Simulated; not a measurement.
The elements of this relaxed trial crystal are hidden behind letters.

```
lattice vectors (Å)
   1.6768    0.9681   11.3142
  -1.6768    0.9681   11.3142
   0.0000   -1.9362   11.3142
fractional positions
X 0.9981 0.9981 0.9981
Z 0.7557 0.7557 0.7557
Z 0.2424 0.2424 0.2424
Z 0.4989 0.4989 0.4989
Q 0.6976 0.6976 0.6976
Q 0.4408 0.4408 0.4408
Q 0.9277 0.9277 0.9277
Q 0.1842 0.1842 0.1842
```

The calculation used an electronic-structure code, DFT PBE, scalar-relativistic, plane waves, PAW. Plane waves to 420 eV, a 12×12×12 mesh through Γ for the 8-atom cell and 0.10 eV Gaussian smearing; no spin polarisation.

```
Space group                                 : R3m (No. 160)
Conventional cell                           : a = 3.354 Å, c = 33.943 Å
Volume per atom                             : 13.78 Å³
Density                                     : 2.76 g/cm³
Energy over the elements                    : −0.27 eV/atom
Gap on the 12×12×12 mesh of the 8-atom cell : 0 eV (the bands overlap slightly)
```

Energies are uncorrected and count from the elements' standard states at the same level.

**Question.** X is a p-block element of period 3, Z is a p-block element of period 2 and Q is a p-block element of period 3. Which elements are they?

**Answer.** X = Al, Z = B, Q = P, so the formula is AlB3P4. Density times volume gives a mean mass of 2.76 × 13.78/1.6605 = 22.9 u per atom, and this set has 22.9 u. Around Al lie 3 P at 2.23 Å and 1 P at 2.39 Å; B on its first site has 4 P at 1.97–2.03 Å; P on its first site has 1 B at 1.97 Å and 3 Al at 2.23 Å; 5 more sites not described. Other sets within the hints have nearly the same mass, so mass alone doesn't settle it; this one was computed.

The zero gap may come from the functional, which often closes small gaps, or the cell may be a true semimetal. A structure relaxed within its symmetry needn't be a true minimum. Another cell of the same search, in P-4m2, lies 37 meV/atom lower, so this cell isn't the stable form at this level.

Timing: 3 of the runs behind this (PBE cell relaxation; inputs of 8 atoms) took 26 s to 3.7 min of wall time each, on one thread of Arm Neoverse V2. Launch command: `dft run input.yaml --threads 1 --pin off --max-ram 2560MiB --backend cpu --events-out ev --progress --plain --runs-dir out`. The hosts were shared, and the program was a development build.
